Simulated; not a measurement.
GeSe (GeS-type puckered monolayer) at its r2SCAN geometry, run in a PAW code at 4 levels of theory. The calculation is non-magnetic, and the structure need not be a phase that has been made.

The PBE+SOC input:
```yaml
crystal:
  lattice:
    - [4.7269959355, 0.0, 0.0]
    - [0.0, 3.7666806708, 0.0]
    - [0.0, 0.0, 28.5898018004]
  atoms:
    - { symbol: Ge, position: [0.1173524556, 0.0, 0.3778433036] }
    - { symbol: Se, position: [0.4826475444, 0.5, 0.3723916333] }
    - { symbol: Ge, position: [0.6173524556, 0.5, 0.2867293343] }
    - { symbol: Se, position: [-0.0173524556, 0.0, 0.2921810046] }
  periodic: [true, true, false]
kpoints:
  mp_grid: { grid: [6, 8, 1] }
  band_path:
    path:
      - [0.0, 0.0, 0.0]
      - [0.5, 0.0, 0.0]
      - [0.5, 0.5, 0.0]
      - [0.0, 0.5, 0.0]
      - [0.4, 0.0, 0.0]
      - [0.0, 0.375, 0.0]
    npoints: 1
hamiltonian:
  xc: pbe
scf:
  occupations: { method: fixed }
  n_extra_bands: 10
magnetization:
  noncollinear: true
  spin_orbit: true
output:
  forces: true
  stress: true
  eigenvalues: true
```

Main results, then, where recorded, the levels near the gap in eV from the Fermi energy (columns number the bands from 0), one row a point of the path (Γ, X, S, Y, Γ–X (0.80), Y–Γ (0.25)):
```
Crystal: 4 atoms, lattice volume = 509.044 Å³
Symmetry: 4 space group operations + 4 with time reversal
Magnetic group: BNS 31.124 (UNI 222)
```
```
Basis set: ecut = 420 eV, 9941 PW (Γ)
k-points: 20 of 48 (time reversal used)
SCF converged after 8 iterations
Free energy (F): -19529.402821 eV
Fermi energy:    -4.960377 eV
--- Forces (eV/Å), atoms counted from 1 ---
  atom   1  Ge    -0.18853      0.00000      0.17818
  atom   2  Se      0.18854      0.00000      0.20763
  atom   3  Ge    -0.18853      0.00000    -0.17818
  atom   4  Se      0.18854      0.00000    -0.20763
--- 2D stress c σ (N/m, compression-positive) ---
        0.725308       0.000000       0.000000
        0.000000       0.968677       0.000000
        0.000000       0.000000       0.000000
  P = ½ c Tr σ = 0.8470 N/m
```
```tsv
band_50	band_51	band_52	band_53	band_54	band_55	band_56	band_57	band_58	band_59	band_60	band_61	band_62	band_63	band_64	band_65
-3.249	-3.249	-2.456	-2.456	-1.411	-1.411	-1.109	-1.109	-0.006	-0.006	1.671	1.671	2.822	2.822	3.255	3.255
-2.356	-2.356	-1.643	-1.643	-1.643	-1.643	-0.329	-0.329	-0.329	-0.329	2.076	2.076	2.076	2.076	3.482	3.482
-3.997	-3.997	-3.437	-3.437	-3.327	-3.327	-1.120	-1.120	-0.989	-0.989	3.238	3.238	3.309	3.309	4.569	4.569
-3.028	-3.028	-2.099	-2.099	-2.039	-2.039	-1.094	-1.094	-1.056	-1.056	1.684	1.684	1.739	1.739	2.593	2.593
-2.037	-2.037	-1.872	-1.872	-1.428	-1.428	-0.859	-0.859	0.071	0.071	1.738	1.738	2.516	2.516	2.989	2.989
-3.172	-3.155	-2.328	-2.245	-2.068	-1.967	-1.068	-0.997	-0.776	-0.740	1.553	1.591	2.192	2.196	2.543	2.568
```

PBE+SOC gives an indirect gap of 1.48 eV, from Γ–X (0.80 of the way from Γ) to Y–Γ (0.25 of the way from Y); the least direct gap is 1.67 eV at Γ–X (0.80 of the way from Γ).

Question: In the first input these blocks are replaced (the band path and keys that only write files left aside):
```yaml
hamiltonian:
  xc: r2scan
scf:
  occupations: { method: fixed }
  n_extra_bands: 5
```
(magnetization left out)
What comes out?

Answer:
```
Basis set: ecut = 500 eV, 12885 PW (Γ)
k-points: 20 of 48 (time reversal used)
SCF converged after 7 iterations
Free energy (F): -19562.634655 eV
Fermi energy:    -5.205655 eV
--- Forces (eV/Å), atoms counted from 1 ---
  atom   1  Ge    -0.00220      0.00000      0.00389
  atom   2  Se      0.00219      0.00000      0.00154
  atom   3  Ge    -0.00220      0.00000    -0.00389
  atom   4  Se      0.00219      0.00000    -0.00154
--- 2D stress c σ (N/m, compression-positive) ---
        0.046890       0.000000       0.000000
        0.000000      -0.036902       0.000000
        0.000000       0.000000       0.000000
  P = ½ c Tr σ = 0.0050 N/m
```
```tsv
band_25	band_26	band_27	band_28	band_29	band_30	band_31	band_32
-3.343	-2.608	-1.371	-1.255	-0.030	1.952	3.183	3.590
-2.439	-1.763	-1.763	-0.299	-0.299	2.409	2.409	3.852
-4.131	-3.522	-3.522	-1.105	-1.105	3.606	3.606	4.899
-3.214	-2.178	-2.178	-1.091	-1.091	2.030	2.030	2.916
-2.089	-2.011	-1.544	-0.831	0.078	2.092	2.836	3.350
-3.320	-2.386	-2.123	-1.051	-0.785	1.873	2.530	2.881
```
r2SCAN gives an indirect gap of 1.80 eV, from Γ–X (0.80 of the way from Γ) to Y–Γ (0.25 of the way from Y); the least direct gap is 1.98 eV at Γ. The mean stress is close to zero (0.00 N/m).

HSE06. Against the first input these blocks differ (the band path and keys that only write files left aside):
```yaml
kpoints:
  mp_grid: { grid: [4, 6, 1] }
hamiltonian:
  xc: hse06
scf:
  occupations: { method: fixed }
  n_extra_bands: 5
```
(magnetization left out)

```
Basis set: ecut = 420 eV, 9941 PW (Γ)
k-points: 12 of 24 (time reversal used)
Exchange kernel: α = 0.2500, screened, ω = 0.2079 Å⁻¹, Wigner–Seitz truncation, v(0) = 1045.8519 eV·Å³, q-mesh 4×6×1
hybrid outer 1: dexx = +1.881e-2 eV, tail = 1.47e-4 eV
hybrid outer 2: dexx = +2.514e-6 eV, tail = 8.86e-8 eV, Δε = 3.18e-3 eV, ΔF = 7.49e-3 eV/Å
hybrid outer 3: dexx = +8.413e-10 eV, tail = 1.36e-9 eV, Δε = 8.60e-5 eV, ΔF = 1.70e-4 eV/Å
hybrid SCF converged: 3 outer / 16 inner (+3 warm-up)
Free energy (F): -19533.364057 eV
Fermi energy:    -5.435672 eV
--- Forces (eV/Å), atoms counted from 1 ---
  atom   1  Ge    -0.03058      0.00000    -0.01993
  atom   2  Se      0.03057      0.00000    -0.01257
  atom   3  Ge    -0.03058      0.00000      0.01993
  atom   4  Se      0.03057      0.00000      0.01257
--- 2D stress c σ (N/m, compression-positive) ---
       -0.165718       0.000000       0.000000
        0.000000      -0.048744       0.000000
        0.000000       0.000000       0.000000
  P = ½ c Tr σ = -0.1072 N/m
```
```tsv
band_25	band_26	band_27	band_28	band_29	band_30	band_31	band_32
-3.569	-2.689	-1.441	-1.252	0.000	2.375	3.557	4.114
-2.555	-1.792	-1.792	-0.243	-0.243	2.790	2.790	4.289
-4.387	-3.668	-3.668	-1.142	-1.142	4.090	4.090	5.499
-3.323	-2.292	-2.292	-1.103	-1.103	2.406	2.406	3.337
-2.189	-2.054	-1.561	-0.814	0.147	2.461	3.253	3.766
-3.445	-2.510	-2.217	-1.057	-0.791	2.239	2.959	3.309
```

With HSE06 the valence top lies at Γ–X (0.80 of the way from Γ) and the conduction bottom at Y–Γ (0.25 of the way from Y), 2.09 eV higher; the smallest vertical gap, at Γ–X (0.80 of the way from Γ), is 2.31 eV. The mean stress, -0.1 N/m, is small, and the program warns that its thresholds are loose for a hybrid's stress.

HSE06+SOC. Against the first input these blocks differ (the band path and keys that only write files left aside):
```yaml
kpoints:
  mp_grid: { grid: [4, 4, 1] }
hamiltonian:
  xc: hse06
output:
  eigenvalues: true
```

```
Basis set: ecut = 420 eV, 9941 PW (Γ)
k-points: 9 of 16 (time reversal used)
Exchange kernel: α = 0.2500, screened, ω = 0.2079 Å⁻¹, Wigner–Seitz truncation, v(0) = 1039.6832 eV·Å³, q-mesh 4×4×1
hybrid outer 1: dexx = +1.898e-2 eV, tail = 1.49e-4 eV
hybrid outer 2: dexx = +2.401e-6 eV, tail = 3.31e-7 eV, Δε = 2.96e-3 eV
hybrid SCF converged: 2 outer / 11 inner (+5 warm-up)
Free energy (F): -19530.393806 eV
Fermi energy:    -5.409819 eV
```
```tsv
band_50	band_51	band_52	band_53	band_54	band_55	band_56	band_57	band_58	band_59	band_60	band_61	band_62	band_63	band_64	band_65
-3.601	-3.601	-2.709	-2.709	-1.546	-1.546	-1.224	-1.224	0.000	0.000	2.346	2.346	3.540	3.540	4.087	4.087
-2.595	-2.595	-1.820	-1.820	-1.820	-1.820	-0.254	-0.254	-0.254	-0.254	2.769	2.769	2.769	2.769	4.265	4.265
-4.382	-4.382	-3.749	-3.749	-3.627	-3.627	-1.237	-1.237	-1.092	-1.092	4.026	4.026	4.096	4.096	5.471	5.471
-3.303	-3.303	-2.348	-2.348	-2.281	-2.281	-1.141	-1.141	-1.099	-1.099	2.352	2.352	2.412	2.412	3.297	3.297
-2.252	-2.252	-2.068	-2.068	-1.586	-1.586	-0.829	-0.829	0.141	0.141	2.438	2.438	3.233	3.233	3.744	3.744
-3.474	-3.455	-2.581	-2.488	-2.298	-2.187	-1.124	-1.047	-0.818	-0.775	2.194	2.235	2.931	2.936	3.270	3.295
```

With HSE06+SOC the valence top lies at Γ–X (0.80 of the way from Γ) and the conduction bottom at Y–Γ (0.25 of the way from Y), 2.05 eV higher; the smallest vertical gap, at Γ–X (0.80 of the way from Γ), is 2.30 eV.

The hybrids run on coarser meshes, which limits their stresses and small splittings of levels.

Totals of different functionals, or with and without spin-orbit coupling, can't be compared.

Only the levels marked +SOC include spin-orbit coupling.

The meshes of the hybrids are coarse, so their gaps aren't converged to the digits shown.
